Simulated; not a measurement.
# Al/MgO/Ti: conductance against the thickness of the layer, part 3 of 7

Aim: the conductance of Al/MgO/Ti junctions as the barrier thickens. The lower electrode is Al fcc(111), the upper one Ti hcp(0001); the barrier is MgO rock salt(111) (Mg and O faces). In the first transport cell, after relaxation, the nearest pair of electrode and barrier is Al–Mg at 2.94 Å, at a slant, at the lower face and Ti–O at 2.19 Å, at a slant, at the upper one. All share a net of side 2.857 Å, which strains the lower electrode by +0.0 %, the upper one by -2.5 % and the barrier by -4.9 %, against typed lattice constants near PBE's. The first steps treat the bulk electrodes alone.

PBE DFT, plane waves, PAW files (the session's first sound run).

So far. Step 4 (Relaxing the interfaces): The largest force component on a free atom ends at 0.022 eV/Å. At one or more of this run's solves the program warned of density in the dipole ramp over its bound, where dipole, forces and levels can be off.

### 5. T(E) of the junction

This step: PBE DFT, plane waves, PAW files; ballistic transmission by layer matching between semi-infinite leads.

System of this step: Al/MgO/Ti. The cell holds 25 atoms: 8 Al, 3 Mg, 3 O and 11 Ti. Its edges and angles: a = 2.857 Å, b = 2.857 Å, c = 64.208 Å, α = 90.0°, β = 90.0°, γ = 120.0°. Regions: left electrode, 8 atoms (8 Al); barrier, 6 atoms (3 Mg and 3 O); right electrode, 11 atoms (11 Ti). Vacuum lies along c.

The relaxed core is set between ideal electrode layers (this cell holds 6 atomic planes between the electrodes; where that differs from the relaxed slab, whole periods were copied in or cut out without a new relaxation), which the solver continues as semi-infinite leads. A wide energy window on a coarse mesh (18×18) shows where the Fermi level lies against the barrier's bands; the projected density of states shows how far the metals' states reach in.

The input, input.yaml:

```yaml
crystal:
  lattice:
    - [2.857, 0.0, 0.0]
    - [-1.4285, 2.4742345786, 0.0]
    - [0.0, 0.0, 64.2081363408]
  atoms:
    - { symbol: Al, position: [0.66666667, 0.33333333, 0.1090204513] }
    - { symbol: Al, position: [0.0, 0.0, 0.145269306] }
    - { symbol: Al, position: [0.33333333, 0.66666667, 0.1815181607] }
    - { symbol: Al, position: [0.66666667, 0.33333333, 0.2177670154] }
    - { symbol: Al, position: [0.0, 0.0, 0.2540158701] }
    - { symbol: Al, position: [0.33333333, 0.66666667, 0.2902647248] }
    - { symbol: Al, position: [0.66666667, 0.33333333, 0.3265135795] }
    - { symbol: Al, position: [0.0, 0.0, 0.3629132342] }
    - { symbol: Mg, position: [0.33333333, 0.66666667, 0.4008889616] }
    - { symbol: O, position: [0.66666667, 0.33333333, 0.4208300411] }
    - { symbol: Mg, position: [0.0, 0.0, 0.4401778797] }
    - { symbol: O, position: [0.33333333, 0.66666667, 0.4596723542] }
    - { symbol: Mg, position: [0.66666667, 0.33333333, 0.4790913152] }
    - { symbol: O, position: [0.0, 0.0, 0.4982350614] }
    - { symbol: Ti, position: [0.33333333, 0.66666667, 0.5205697186] }
    - { symbol: Ti, position: [0.0, 0.0, 0.5568588665] }
    - { symbol: Ti, position: [0.33333333, 0.66666667, 0.5939833868] }
    - { symbol: Ti, position: [0.0, 0.0, 0.631107907] }
    - { symbol: Ti, position: [0.33333333, 0.66666667, 0.6682324273] }
    - { symbol: Ti, position: [0.0, 0.0, 0.7053569475] }
    - { symbol: Ti, position: [0.33333333, 0.66666667, 0.7424814677] }
    - { symbol: Ti, position: [0.0, 0.0, 0.779605988] }
    - { symbol: Ti, position: [0.33333333, 0.66666667, 0.8167305082] }
    - { symbol: Ti, position: [0.0, 0.0, 0.8538550285] }
    - { symbol: Ti, position: [0.33333333, 0.66666667, 0.8909795487] }
kpoints:
  mp_grid: { grid: [12, 12, 1] }
scf:
  occupations: { method: fermi_dirac, width: 0.1 }
  max_iter: 150
hamiltonian:
  xc: pbe
output:
  transmission:
    kmesh: [18, 18]
    e_range: [-2.5, 2.5]
    de: 0.1
    leads: [[3, 4], [19, 21]]
  dos: { projected: true, e_range: [-6, 5], de: 0.05 }
  write_potential: true
  write_density: true
  volumetric_format: npy
  elf: true
```

On the command line:

```console
$ dft run input.yaml --threads 4 --pin off --max-ram 12288MiB --backend cpu --events-out ev --progress --plain --runs-dir out
```

Numbers of over 12 decimals in the logs are rounded to 6 here.

The log of the run:

```text
[...]
Crystal: 25 atoms, lattice volume = 453.880 Å³
Basis set: ecut = 420 eV, 8915 PW (Γ)
Bands: 127, of which v1, the nominal top of the filled ones, is band 102 counted from 1 (101 counted from 0)
Symmetry: 6 space group operations
[...]
k-points: 19 of 144 (time reversal used)
[...]
SCF iter   1: F=—  HF=-39276.708396 eV  |F-HF|=—  |Δ(HF+E_count)|=         —  Δρ=9.21e-3  dr2=5.58e1  ethr=1.77e-3  ⟨swp⟩=9.9  Hψ=11288  notcnv=0
[...]
SCF iter  10: F=-39276.558837 eV  HF=-39276.558837 eV  |F-HF|=9.53e-9  |Δ(HF+E_count)|=   1.45e-8  Δρ=1.26e-6  dr2=1.40e-8  ethr=4.90e-11  ⟨swp⟩=2.2  Hψ=4416  notcnv=0
SCF 1 converged in 10 iterations: F = -39276.558837 eV  dr2 = 1.40e-8
[...]
transmission: 168 of 1665 steps passed
transmission: 340 of 1665 steps passed
[...]
transmission: 1665 of 1665 steps passed
WARN: The output density's exchange-correlation potential varies sharply where the density is thin. Do not read a vacuum level from v_tot or v_xc, or from such a field of the output density. On a cell that repeats whose density bears no net charge and no dipole along the vacuum's axis use v_es (v_loc + v_h of the components); under efield.dipole_correction with no amplitude use v_es + v_field, which holds any externa [...]
SCF converged after 10 iterations
Free energy (F): -39276.558837 eV
[...]
Internal energy: -39275.965769 eV  (E = F + TS)
E sigma→0 (E₀):  -39276.262303 eV
Entropy (-TS):   -0.593067 eV (-23.723 meV/atom)
Fermi energy:    8.700252 eV
[...]
--- Band table (eV; the first three rows and the last of 19) ---
  k-point 0: bands = [... 98 lower, 9.0615, 9.1095, 9.2334, 9.3031, 9.5130, 9.5130, 9.5144, 9.5144, ... 21 higher]
  k-point 1: bands = [... 98 lower, 9.0870, 9.1227, 9.1451, 9.1556, 9.3589, 9.3699, 9.4371, 9.4504, ... 21 higher]
  k-point 2: bands = [... 98 lower, 8.7987, 8.8634, 8.9175, 9.0186, 9.0574, 9.1907, 9.2747, 9.3792, ... 21 higher]
  k-point 18: bands = [... 98 lower, 7.5956, 7.6006, 7.6365, 7.6400, 8.0667, 8.1126, 8.1355, 8.3124, ... 21 higher]
--- Transmission ---
  basis      : 61 plane waves across, 45 finite elements along
  points     : 37, standing for a mesh of 18 x 18
  energies   : 51 from -2.500000 to 2.500000 eV about the Fermi level, 0.100000 eV apart; the leads are filled to 0.000000 eV, and channels, transmission and decay are at 0.000000 eV
  crystal 0  : Al1, at the sites [3, 4], period 2.3275 Å, over 18.62 Å; its Hamiltonian steps by up to 11.5 meV
    offset         : up to 0.0000 Å between an atom of the period and one for which it stands
    channels       : 1.373457e0 a spin
    conductance    : none, the energies end too early or step too widely for 300 K: set another output.transmission.e_range or a lower de, or, where they end at an eighth of basis.ecutwfc, a higher one
    slowest decay  : 0.1006 /Å at (0.3333, 0.3333)
  crystal 1  : Ti2, at the sites [19, 21], period 4.7674 Å, over 23.84 Å; its Hamiltonian steps by up to 6.8 meV
[...]
channels       : 5.740741e-1 a spin
[...]
slowest decay  : 0.0258 /Å at (0.3889, 0.1667)
  junction   : crystal 0 to crystal 1, 15.84 to 42.41 Å
    transmission   : 7.720330e-4 a spin
[...]
```

Run time: 93 s. Hardware: 4 threads of Arm Neoverse V2, shared host; peak memory 2.2 GiB; 6 min of CPU time.

This step gave:

| Property | Result |
| --- | --- |
| free energy | -39276.5588 eV |
| Fermi energy | 8.700 eV |
| level to which the leads are filled | 0 eV from the Fermi level |
| transmission at the Fermi level (a spin, zone mean) | 7.72e-4 |
| channels of the lower lead | 1.373 |
| channels of the upper lead | 0.5741 |
| potential step in the lower lead | 11.5 meV |
| potential step in the upper lead | 6.8 meV |

One spin. Transmission, zone mean against energy, zero at the Fermi level:

```
energy (eV)  transmission, zone mean
      -2.50                   1.5e-4
      -2.40                   1.2e-4
      -2.20                   1.0e-4
      -2.10                   1.2e-4
      -2.00                   8.0e-5
      -1.80                   2.0e-4
      -1.70                   2.1e-4
      -1.60                   2.1e-4
      -1.40                   1.6e-4
      -1.30                   1.2e-4
      -1.10                   8.4e-5
      -1.00                   1.0e-4
      -0.90                   1.2e-4
      -0.70                   2.2e-4
      -0.60                   3.7e-4
      -0.50                   3.1e-4
      -0.30                   3.8e-4
      -0.20                   5.6e-4
      -0.10                   8.0e-4
       0.00                   7.7e-4
       0.10                   6.2e-4
       0.20                  0.00101
       0.30                   6.2e-4
       0.50                   7.9e-4
       0.60                  0.00131
       0.70                  0.00143
       0.90                  0.00254
       1.00                  0.00296
       1.10                  0.00169
       1.30                   5.2e-4
       1.40                   2.5e-4
       1.60                   7.5e-4
       1.70                  0.00108
       1.80                  0.00301
       2.00                   0.0115
       2.10                   0.0129
       2.20                   0.0258
       2.40                   0.0494
       2.50                   0.0541
```

One spin. The open channels, zone mean by energy, zero at the Fermi level:

```
energy (eV)  lower lead  upper lead
      -2.50        1.18       0.833
      -2.40        1.14       0.815
      -2.20        1.12       0.806
      -2.10        1.18       0.815
      -2.00        1.10       0.741
      -1.80        1.01       0.787
      -1.70        1.09       0.694
      -1.60        1.12       0.571
      -1.40        1.17       0.608
      -1.30        1.13       0.627
      -1.10        1.21       0.781
      -1.00        1.23        1.05
      -0.90        1.24        1.16
      -0.70        1.24        1.34
      -0.60        1.28        1.36
      -0.50        1.24        1.05
      -0.30        1.28       0.463
      -0.20        1.35       0.630
      -0.10        1.32       0.556
       0.00        1.37       0.574
       0.10        1.37       0.759
       0.20        1.37        1.11
       0.30        1.43        1.19
       0.50        1.48        1.31
       0.60        1.48        1.31
       0.70        1.48        1.10
       0.90        1.48       0.951
       1.00        1.60       0.932
       1.10        1.54       0.997
       1.30        1.54        1.07
       1.40        1.54        1.18
       1.60        1.69        1.20
       1.70        1.69        1.09
       1.80        1.69        1.13
       2.00        1.67        1.17
       2.10        1.67        1.11
       2.20        1.71        1.13
       2.40        1.78        1.04
       2.50        1.73        1.11
```

Transmission over k1 and k2. At 0.0000 eV from the Fermi level.

Ten even steps from '_' (0.00 × 1e-2) to '@' (1.24 × 1e-2):
```
____________________________________
____________________________________
____________________________________
____________________________________
____________--==--__________________
__________--__....__--______________
__________==..--==--..==____________
__________--..==####==..--__________
______________--##@@##--____________
____________--..==####==..--________
______________==..--==--..==________
________________--__....__--________
____________________--==--__________
____________________________________
____________________________________
____________________________________
____________________________________
____________________________________
```
Columns: k1 (b1) from -0.5 to 0.444; rows upwards: k2 (b2) from -0.5 to 0.444.

Open channels of the lower lead over k1 and k2. At 0.0000 eV from the Fermi level.

Ten even steps from '0' (0.00) to '9' (3.00):
```
636633366366663666
666633336666693396
366333333366363036
633333333333363333
633333333333336696
333333333333333366
663333333333333666
666333333333333666
636333333333333363
666633333333333366
666633333333333336
366333333333333333
669663333333333333
633336333333333333
363036366333333366
669339666663333666
666636666366333663
666366366666366366
```
Columns: k1 (b1) from -0.5 to 0.444; rows upwards: k2 (b2) from -0.5 to 0.444.

Open channels of the upper lead over k1 and k2. At 0.0000 eV from the Fermi level.

Ten even steps from '0' (0.00) to '9' (2.00):
```
000000000000099900
000000000000099990
000000000000099999
900000000000099999
900000999000009999
000009555590000000
000009559559000000
000009599995900000
000000559995500000
000000959999590000
000000095595590000
000000009555590000
999990000099900000
999999000000000000
099999000000000000
009999000000000000
000999000000000000
000099000000099000
```
Columns: k1 (b1) from -0.5 to 0.444; rows upwards: k2 (b2) from -0.5 to 0.444.

Projected DOS an atom over height of the atomic layer and energy from the Fermi level. Layers: Al Al Al Al Al Al Al Al Mg O Mg O Mg O Ti Ti Ti Ti Ti Ti Ti Ti Ti Ti Ti; projections on atoms miss part of the total, and the computed bands can run out at the top of the range; a column is the mean of 2 neighbouring layers, the last of those left over.

Ten even steps from '0' (0.00 states/eV) to '9' (2.56 states/eV), each cell a mean:
```
2221000667664
1111000677777
1111000677768
1112000555559
1101000333337
1111000566655
2222000456667
0111000434334
1111000644433
1111000345554
1111000244443
1111000133332
1111000122211
1111000011111
1111000011110
1111110000000
1111220000000
1111332000000
1111343000000
0111243000000
1111232000000
1111212000000
```
Columns: height of the atomic layer (Å) from 8.16 to 57.2 (not evenly spaced); rows upwards: energy from the Fermi level (eV) from -6 to 1.25.

Electrostatic potential energy in the ca plane at fractional y = 0.000, with atoms of Al and Mg and O and Ti within 0.2 Å of it. With pseudopotentials it is smooth inside the atoms' cores, unlike the true potential.

Ten even steps from '0' (-33 eV) to '9' (10 eV), each cell a mean:
```
75699999999999998577669999999971004899999300
56899989999989998655689998899985347999988856
78999777999877899877899987889998889999878999
99998767899766899999999987789999999998777899
89998767899766899988999987789999889998877899
67899888999888999766789988899987668999888888
65799999999999998666579999999973016899999612
86699999999999997578669999999960003899998200
```
Columns run along c (16.0 Å, from fractional 0.26 to 0.51 of the cell; values clipped at the 3rd and 97th percentile), rows up along a (2.9 Å). Atoms in or near the plane, at fractional coordinates: Al at (0.36, 0.00), Mg at (0.44, 0.00), O at (0.50, 0.00).

ELF in the ca plane at fractional y = 0.000, with atoms of Al and Mg and O and Ti within 0.2 Å of it. It is the smooth field of the valence electrons, not physical close to the nuclei.

Values, 5 rows by 16 columns, each cell a mean:
```
0.26 0.59 0.54 0.31 0.54 0.59 0.28 0.37 0.79 0.26 0.12 0.25 0.19 0.12 0.38 0.73
0.55 0.54 0.59 0.52 0.59 0.53 0.56 0.56 0.43 0.08 0.52 0.20 0.30 0.44 0.09 0.50
0.56 0.49 0.55 0.61 0.55 0.48 0.57 0.53 0.27 0.07 0.66 0.34 0.47 0.54 0.04 0.13
0.46 0.57 0.59 0.45 0.59 0.56 0.48 0.52 0.57 0.12 0.38 0.16 0.21 0.33 0.18 0.70
0.23 0.60 0.51 0.27 0.51 0.60 0.25 0.35 0.83 0.32 0.07 0.26 0.21 0.07 0.43 0.63
```
Columns run along c (16.0 Å, from fractional 0.26 to 0.51 of the cell), rows up along a (2.9 Å). Atoms in or near the plane, at fractional coordinates: Al at (0.36, 0.00), Mg at (0.44, 0.00), O at (0.50, 0.00).

Valence density in the ca plane at fractional y = 0.000, with atoms of Al and Mg and O and Ti within 0.2 Å of it. It is the smooth field of the valence electrons, not physical close to the nuclei.

Values in e/Å³, 5 rows by 16 columns, each cell a mean:
```
 0  0  0  6  2  0  1  3  1  0  2  5  0  0  0  4
 0  0  0  0  0  0  0  0  0  0  0  0  0  0  0  0
 0  0  1  0  0  0  0  0  0  0  0  0  0  1  0  0
 0  0  0  1  0  0  0  1  0  0  1  1  0  0  0  1
 0  0  0 11  3  0  1  5  1  0  3  6  0  0  0  5
```
Columns run along c (16.0 Å, from fractional 0.38 to 0.63 of the cell), rows up along a (2.9 Å). Atoms in or near the plane, at fractional coordinates: Mg at (0.44, 0.00), O at (0.50, 0.00), Ti at (0.56, 0.00), Ti at (0.63, 0.00).

At the Fermi level the transmission is 7.7e-4, as a zone mean for one spin on this coarse mesh. At the Fermi level the layers of this cell's barrier hold from 8.0e-4 to 0.065 states an eV and atom. In the worse lead the potential repeats within 12 meV, which the program lets pass.

[end of part 3 of 7]

[Logs are printed without paths, hosts, clocks, repeated set-up lines and the standing remarks that a program may print on its own settings, such as how far it seeks lower states.]

[Hosts, paths, dates, database ids (printed as entryN), source tags and the programs' standing remarks are cut or masked in the printed files.]
